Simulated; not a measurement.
These are results of an electronic-structure code, DFT PBE, scalar-relativistic, plane waves, PAW, not measurements. Each cell gets a short relaxation within its symmetry: 420 eV, a coarse mesh through Γ, smearing of 0.2 eV, at most 16 steps to 0.08 eV/Å and 0.8 GPa. No spin polarisation. Energies are free energies per atom, good to about 0.1 eV/atom between metallic cells, end volumes are rough, and groups of ends are read at 0.1 Å.

Two unrelaxed guesses for Ge₇P:

A.

```yaml
crystal:
  lattice:
    - [5.86172, 0.00000, 0.00000]
    - [0.00000, 5.86172, 0.00000]
    - [0.00000, 0.00000, 5.86172]
  atoms:
    - { symbol: Ge, position: [0.25262, 0.25262, 0.25262] }
    - { symbol: Ge, position: [0.00000, 0.50000, 0.50000] }
    - { symbol: Ge, position: [0.50000, 0.50000, 0.00000] }
    - { symbol: Ge, position: [0.50000, 0.00000, 0.50000] }
    - { symbol: Ge, position: [0.74738, 0.25262, 0.74738] }
    - { symbol: Ge, position: [0.74738, 0.74738, 0.25262] }
    - { symbol: Ge, position: [0.25262, 0.74738, 0.74738] }
    - { symbol: P, position: [0.00000, 0.00000, 0.00000] }
```

B.

```yaml
crystal:
  lattice:
    - [2.52465, 1.45761, 6.69634]
    - [-2.52465, 1.45761, 6.69634]
    - [0.00000, -2.91521, 6.69634]
  atoms:
    - { symbol: Ge, position: [0.00000, 0.00000, 0.50000] }
    - { symbol: Ge, position: [0.50000, 0.00000, 0.00000] }
    - { symbol: Ge, position: [0.00000, 0.50000, 0.00000] }
    - { symbol: Ge, position: [0.50000, 0.50000, 0.00000] }
    - { symbol: Ge, position: [0.00000, 0.50000, 0.50000] }
    - { symbol: Ge, position: [0.50000, 0.00000, 0.50000] }
    - { symbol: Ge, position: [0.50000, 0.50000, 0.50000] }
    - { symbol: P, position: [0.00000, 0.00000, 0.00000] }
```

Question: Compare their energies before and after the relaxation.

Answer: As given, A is lower by 0.91 eV/atom. Relaxed, A is lower by 0.33 eV/atom, so the order holds. A goes from P-43m at 25.2 Å³/atom to P-43m at 23.8 Å³/atom and gains 0.02 eV/atom. B goes from R-3m at 18.5 Å³/atom to R-3m at 19.1 Å³/atom and gains 0.60 eV/atom. The closest pair in A goes from Ge–Ge at 2.53 Å to Ge–P at 2.47 Å. The closest pair in B goes from Ge–P and Ge–Ge at 2.52 Å to Ge–P and Ge–Ge at 2.92 Å. At the end: counting Ge atoms around P (those within 1.25 times the shortest such distance or 1.15 times the sum of covalent radii, 1.27 where that leaves under three; the shortest distance is added where it exceeds 1.18 times the sum of covalent radii), A has P 4 and B has P 12 from 2.9 Å. A holds Ge–Ge bonds in all directions (shortest 2.50 Å); in B the shortest Ge–Ge distance is 2.92 Å, near bonding range too.

Timing: of two of the runs behind this (PBE cell relaxation; inputs of 8 atoms), the shorter took 8.8 s of wall time and the longer 42 s, on one thread of Intel Xeon 6975P-C (Granite Rapids). Launch command: `dft run input.yaml --threads 1 --pin off --max-ram 2560MiB --backend cpu --events-out ev --progress --plain --runs-dir out`. The hosts were shared with other jobs. The program was a development build.
